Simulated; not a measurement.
Level of theory: DFT PBE, scalar-relativistic, plane waves, PAW. Settings: cutoff 420 eV, Γ-centred meshes spaced at most about 0.3 Å⁻¹, and about 0.25 Å⁻¹ or finer for metals (2π included), Gaussian smearing. No spin polarisation.

All energies are static (0 K, no zero-point motion).

Task: Order these relaxed structures of Be2CdO3 by energy, lowest first, with the energy over the lowest of them.
A.

Space group P4/mmm (No. 123). a = 3.296 Å, b = 3.296 Å, c = 7.595 Å, α = 90.00°, β = 90.00°, γ = 90.00°
| atom | site | symmetry | x | y | z |
| --- | --- | --- | --- | --- | --- |
| Be | 2f | mmm. | 0.0000 | 0.5000 | 0.0000 |
| Cd | 1b | 4/mmm | 0.0000 | 0.0000 | 0.5000 |
| O | 1c | 4/mmm | 0.5000 | 0.5000 | 0.0000 |
| O | 1a | 4/mmm | 0.0000 | 0.0000 | 0.0000 |
| O | 1d | 4/mmm | 0.5000 | 0.5000 | 0.5000 |

B.

Space group P6/mmm (No. 191). a = 5.176 Å, b = 5.176 Å, c = 3.120 Å, α = 90.00°, β = 90.00°, γ = 120.00°
```tsv
atom	site	symmetry	x	y	z
Be	2c	-6m2	0.6667	0.3333	0.0000
Cd	1b	6/mmm	0.0000	0.0000	0.5000
O	3f	mmm	0.5000	0.0000	0.0000
```

C.

Space group Cmc2_1 (No. 36). a = 9.094 Å, b = 5.190 Å, c = 4.727 Å, α = 90.00°, β = 90.00°, γ = 90.00°
```json
{"atom": "Be", "site": "8b", "symmetry": "1", "x": "0.8202", "y": "0.3454", "z": "0.4964"}
{"atom": "Cd", "site": "4a", "symmetry": "m..", "x": "0.0000", "y": "0.8112", "z": "0.5130"}
{"atom": "O", "site": "8b", "symmetry": "1", "x": "0.7892", "y": "0.6300", "z": "0.6474"}
{"atom": "O", "site": "4a", "symmetry": "m..", "x": "0.0000", "y": "0.2531", "z": "0.5397"}
```

D.

Space group R-3m:H (No. 166). a = 5.237 Å, b = 5.237 Å, c = 11.459 Å, α = 90.00°, β = 90.00°, γ = 120.00°
| atom | site | symmetry | x | y | z |
| --- | --- | --- | --- | --- | --- |
| Be | 6c | 3m | 0.3333 | 0.6667 | 0.4693 |
| Cd | 3a | -3m | 0.0000 | 0.0000 | 0.0000 |
| O | 9d | .2/m | 0.8333 | 0.1667 | 0.1667 |

Result: C (0 meV/atom), A (465 meV/atom), B (510 meV/atom), D (542 meV/atom). Counting O atoms around Be and Cd (those within 1.25 times the shortest such distance or 1.15 times the sum of covalent radii, 1.27 where that leaves under three; a plus sign parts nearer from farther groups; the shortest distance is added where it exceeds 1.18 times the sum of covalent radii): C has Be 4, Cd 4+1; A has Be 4, Cd 4; B has Be 3, Cd 12 from 3.0 Å; D has Be 3, Cd 6. All come from invented guesses.

Weakly bound directions are ill-defined at this level, which has no dispersion term (P4/mmm, P6/mmm), and this can change margins and order among such cells. Cells relaxed within their symmetry can be saddle points. Some types were kept out of the candidates beforehand, so the set may lack a known form.
